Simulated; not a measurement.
The calculation used DFT PBE, scalar-relativistic, plane waves, PAW. All cells share a 420 eV cutoff and Γ-centred k meshes spaced at most about 0.3 Å⁻¹ (about 0.25 or finer for metals, 2π included). No spin polarisation.

Temperature and zero-point effects are left out.

Problem. Order these relaxed structures of Ga3O2 by energy, lowest first, with the energy over the lowest of them.
A.

```xyz
5
Lattice="2.1732 1.2547 4.8005 -2.1732 1.2547 4.8005 0.0000 -2.5094 4.8005" Properties=species:S:1:pos:R:3 pbc="T T T"
Ga    0.0000    0.0000    8.4643
Ga    0.0000    0.0000    5.9371
Ga    0.0000    0.0000    0.0000
O     0.0000    0.0000    3.9662
O     0.0000    0.0000   10.4352
```

B.

```xyz
5
Lattice="3.9855 0.0000 0.0000 0.0000 3.9855 0.0000 0.0000 0.0000 6.5511" Properties=species:S:1:pos:R:3 pbc="T T T"
Ga    1.9927    1.9927    3.2756
Ga    0.0000    0.0000    1.6565
Ga    0.0000    0.0000    4.8946
O     0.0000    1.9927    3.2756
O     1.9927    0.0000    3.2756
```

Solution. B (0 meV/atom), A (159 meV/atom). Forms: B P4/mmm; A R-3m. Counting O atoms around Ga (those within 1.25 times the shortest such distance or 1.15 times the sum of covalent radii; the shortest distance is added where it is long for a bond; a slash parts the counts of unlike sites): B has Ga 4/4 from 2.6 Å; A has Ga 1/6 from 2.6 Å. Both come from invented guesses. The lowest form computed isn't among them: it has space group P-3m1 (No. 164), 14.9 Å³/atom and lies 0.47 eV/atom below the best shown.

No dispersion correction is applied, so the spacing and binding between layers, chains or molecules are poorly described (P4/mmm), and this can change margins and order among such cells. In P4/mmm, R-3m an odd number of electrons in the primitive cell allows no gap without spin; a larger cell or a magnetic state could open one. Cells relaxed within their symmetry can be saddle points. Some candidate types were left out of the draw beforehand, so a known form may be missing.
